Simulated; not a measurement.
The calculation used DFT PBE, scalar-relativistic, plane waves, PAW. Settings: cutoff 420 eV, Γ-centred meshes spaced at most about 0.3 Å⁻¹, and about 0.25 Å⁻¹ or finer for metals (2π included), Gaussian smearing. No spin polarisation.

All energies are static (0 K, no zero-point motion).

Compare these two cells of Sc₂Ta, each relaxed at this level.

A.

```xyz
6
Lattice="4.8238 -2.7421 0.0000 4.8238 2.7421 0.0000 0.0000 0.0000 4.9066" Properties=species:S:1:pos:R:3 pbc="T T T"
Sc    6.3606   -0.9401    1.2267
Sc    6.3606    0.9401    3.6800
Sc    3.2870   -0.9401    1.2267
Sc    3.2870    0.9401    3.6800
Ta    4.8238   -1.9692    3.6800
Ta    4.8238    1.9692    1.2267
```

B.

```xyz
3
Lattice="1.5642 0.9031 7.7119 -1.5642 0.9031 7.7119 0.0000 -1.8062 7.7119" Properties=species:S:1:pos:R:3 pbc="T T T"
Sc    0.0000    0.0000    5.2696
Sc    0.0000    0.0000   10.1463
Ta    0.0000    0.0000    0.0085
```

Problem. Which is lower in energy, and by how much?

Solution. A is lower, by 67 meV/atom. A has Sc and Ta ordered on hcp sites, space group Cmcm (No. 63), 21.6 Å³/atom and no gap on its mesh; B has the 3R molybdenite type, space group R3m (No. 160), 21.8 Å³/atom and no gap. Even the lower one lies +0.10 eV/atom against the reference forms of the elements (uncorrected), so neither is stable at this level. In A, Sc has 3 Ta at 3.00–3.07 Å, 7 Sc at 3.07–3.25 Å and 2 Ta at 3.29 Å; Ta is surrounded by 2 Ta at 2.90 Å, 6 Sc at 3.00–3.07 Å and 4 Sc at 3.29 Å. In B, Sc on its first site is surrounded by 3 Ta at 3.04 Å, 6 Sc at 3.13 Å and 3 Sc at 3.36 Å; Sc on its second site has 3 Ta at 3.02 Å, 6 Sc at 3.13 Å and 3 Sc at 3.36 Å; Ta has 6 Sc at 3.02–3.04 Å and 6 Ta at 3.13 Å. Both come from invented guesses.

These runs have no spin–orbit coupling, which can matter for Ta. Cells relaxed within their symmetry can be saddle points.
